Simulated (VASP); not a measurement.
# Cs: nudged elastic band

Cs, defect, 15 atoms in the cell. PBE, nudged elastic band; PAW potentials Cs_sv (PBE set).

Path: a Cs atom hops into a neighbouring Cs vacancy; Moving images: 1.

## Input

INCAR.step1:
```
ALGO     = Normal         # electronic algorithm
EDIFF    = 1E-6           # SCF threshold, eV
EDIFFG   = -0.02          # ionic threshold
ENCUT    = 250            # plane-wave cutoff, eV
IBRION   = 2              # ionic algorithm
ISIF     = 2              # what is computed and relaxed
ISMEAR   = 1              # smearing method
KPAR     = 8            
LASPH    = T              # aspherical terms in the spheres
LCHARG   = F              # write CHGCAR
LREAL    = F              # projectors in reciprocal space
LWAVE    = F              # write WAVECAR
NELM     = 100            # most SCF steps
NSW      = 100            # ionic steps
POTIM    = 0.5            # step
PREC     = Normal         # precision mode
SIGMA    = 0.1            # smearing width, eV
```

INCAR.step3, as INCAR.step1 but for:
```
- EDIFFG = -0.02
- IBRION = 2
- ISIF = 2
- POTIM = 0.5
+ EDIFFG = -0.05
+ IBRION = 1
+ IMAGES = 1
+ POTIM = 0.3
+ SPRING = -5
```

KPOINTS:
```
k-points
0
Gamma
  3 3 3
```

00/POSCAR:
```
Cs
1.0
   -5.5001509200      5.5001509200      8.1944779600
    5.5001509200     -5.5001509200      8.1944779600
   11.0003018400     11.0003018400    -16.3889559200
Cs
15
Direct
    0.0000000000      0.0000000000      0.2500000000
    0.0000000000      0.0000000000      0.5000000000
    0.0000000000      0.0000000000      0.7500000000
    0.0000000000      0.5000000000      0.0000000000
    0.0000000000      0.5000000000      0.2500000000
    0.0000000000      0.5000000000      0.5000000000
    0.0000000000      0.5000000000      0.7500000000
    0.5000000000      0.0000000000      0.0000000000
    0.5000000000      0.0000000000      0.2500000000
    0.5000000000      0.0000000000      0.5000000000
    0.5000000000      0.0000000000      0.7500000000
    0.5000000000      0.5000000000      0.0000000000
    0.5000000000      0.5000000000      0.2500000000
    0.5000000000      0.5000000000      0.5000000000
    0.5000000000      0.5000000000      0.7500000000
```

01/POSCAR:
```
Cs
1.0
   -5.5001509200      5.5001509200      8.1944779600
    5.5001509200     -5.5001509200      8.1944779600
   11.0003018400     11.0003018400    -16.3889559200
Cs
15
Direct
    0.0000000000      0.0166666667      0.2583333333
    0.0000000000      0.0166666667      0.5083333333
    0.0000000000      0.0166666667      0.7583333333
    0.0000000000      0.5166666667      0.0083333333
    0.0000000000      0.2666666667      0.1333333333
    0.0000000000      0.5166666667      0.5083333333
    0.0000000000      0.5166666667      0.7583333333
    0.5000000000      0.0166666667      0.0083333333
    0.5000000000      0.0166666667      0.2583333333
    0.5000000000      0.0166666667      0.5083333333
    0.5000000000      0.0166666667      0.7583333333
    0.5000000000      0.5166666667      0.0083333333
    0.5000000000      0.5166666667      0.2583333333
    0.5000000000      0.5166666667      0.5083333333
    0.5000000000      0.5166666667      0.7583333333
```

02/POSCAR:
```
Cs
1.0
   -5.5001509200      5.5001509200      8.1944779600
    5.5001509200     -5.5001509200      8.1944779600
   11.0003018400     11.0003018400    -16.3889559200
Cs
15
Direct
    0.0000000000      0.0333333333      0.2666666667
    0.0000000000      0.0333333333      0.5166666667
    0.0000000000      0.0333333333      0.7666666667
    0.0000000000      0.5333333333      0.0166666667
    0.0000000000      0.0333333333      0.0166666667
    0.0000000000      0.5333333333      0.5166666667
    0.0000000000      0.5333333333      0.7666666667
    0.5000000000      0.0333333333      0.0166666667
    0.5000000000      0.0333333333      0.2666666667
    0.5000000000      0.0333333333      0.5166666667
    0.5000000000      0.0333333333      0.7666666667
    0.5000000000      0.5333333333      0.0166666667
    0.5000000000      0.5333333333      0.2666666667
    0.5000000000      0.5333333333      0.5166666667
    0.5000000000      0.5333333333      0.7666666667
```

POSCAR.step1:
```
Cs
1.0
   -5.5001509200      5.5001509200      8.1944779600
    5.5001509200     -5.5001509200      8.1944779600
   11.0003018400     11.0003018400    -16.3889559200
Cs
15
Direct
    0.0000000000      0.0000000000      0.2500000000
    0.0000000000      0.0000000000      0.5000000000
    0.0000000000      0.0000000000      0.7500000000
    0.0000000000      0.5000000000      0.0000000000
    0.0000000000      0.5000000000      0.2500000000
    0.0000000000      0.5000000000      0.5000000000
    0.0000000000      0.5000000000      0.7500000000
    0.5000000000      0.0000000000      0.0000000000
    0.5000000000      0.0000000000      0.2500000000
    0.5000000000      0.0000000000      0.5000000000
    0.5000000000      0.0000000000      0.7500000000
    0.5000000000      0.5000000000      0.0000000000
    0.5000000000      0.5000000000      0.2500000000
    0.5000000000      0.5000000000      0.5000000000
    0.5000000000      0.5000000000      0.7500000000
```

POSCAR.step2:
```
Cs
1.0
   -5.5001509200      5.5001509200      8.1944779600
    5.5001509200     -5.5001509200      8.1944779600
   11.0003018400     11.0003018400    -16.3889559200
Cs
15
Direct
    0.0000000000      0.0000000000      0.2500000000
    0.0000000000      0.0000000000      0.5000000000
    0.0000000000      0.0000000000      0.7500000000
    0.0000000000      0.5000000000      0.0000000000
    0.0000000000      0.0000000000      0.0000000000
    0.0000000000      0.5000000000      0.5000000000
    0.0000000000      0.5000000000      0.7500000000
    0.5000000000      0.0000000000      0.0000000000
    0.5000000000      0.0000000000      0.2500000000
    0.5000000000      0.0000000000      0.5000000000
    0.5000000000      0.0000000000      0.7500000000
    0.5000000000      0.5000000000      0.0000000000
    0.5000000000      0.5000000000      0.2500000000
    0.5000000000      0.5000000000      0.5000000000
    0.5000000000      0.5000000000      0.7500000000
```

Commands (each step's output is kept before the next begins):
```
cat potpaw_PBE.64/Cs_sv/POTCAR > POTCAR
cp INCAR.step1 INCAR
cp POSCAR.step1 POSCAR
mpirun -np 8 vasp_std > vasp.out
cp POSCAR.step2 POSCAR
mpirun -np 8 vasp_std > vasp.out
# 00 and 02 hold the relaxed ends, the second shifted as a whole so that the mean position stays; the images between are interpolated (pair-distance (IDPP))
cp INCAR.step3 INCAR
mpirun -np 8 vasp_std > vasp.out
```

## Result

- Barrier (eV): 0.080
- Barrier of the reverse step (eV): 0.080
- Energy of the second end over the first (eV): 0.000
- Top of the path (share of its length): 0.50
- Length of the path (Å): 5.46
- Steps of the band: 4
- Ionic steps, all stages: 6
- Electronic steps, all stages: 73

Energy along the relaxed band:

| Image | Distance along the path (Å) | Energy above the first end (eV) | Slope along the path (eV/Å) | Largest force across the path (eV/Å) |
|---|---|---|---|---|
| 0 | 0.000 | 0.000 | relaxed end |  |
| 1 | 2.729 | 0.080 | -0.000 | 0.029 |
| 2 | 5.458 | 0.000 | relaxed end |  |

The cell is Cs (16 atoms) with one Cs atom missing.

The host is close-packed Cs, which isn't the element's stable structure.

The two ends have the same energy within 0.01 eV.

Limits: the cell holds 15 atoms, so the vacancy or interstitial meets its own images and the barrier isn't that of a lone defect; the middle image stays on the straight, symmetric line between the sites; a way around it wasn't tried; a single image in the middle can't show two humps with a dip between them, and says nothing of the springs.

VASP 6.6.1 took 352 s on 8 cores (Intel Xeon 6975P-C (Granite Rapids)), a shared host.
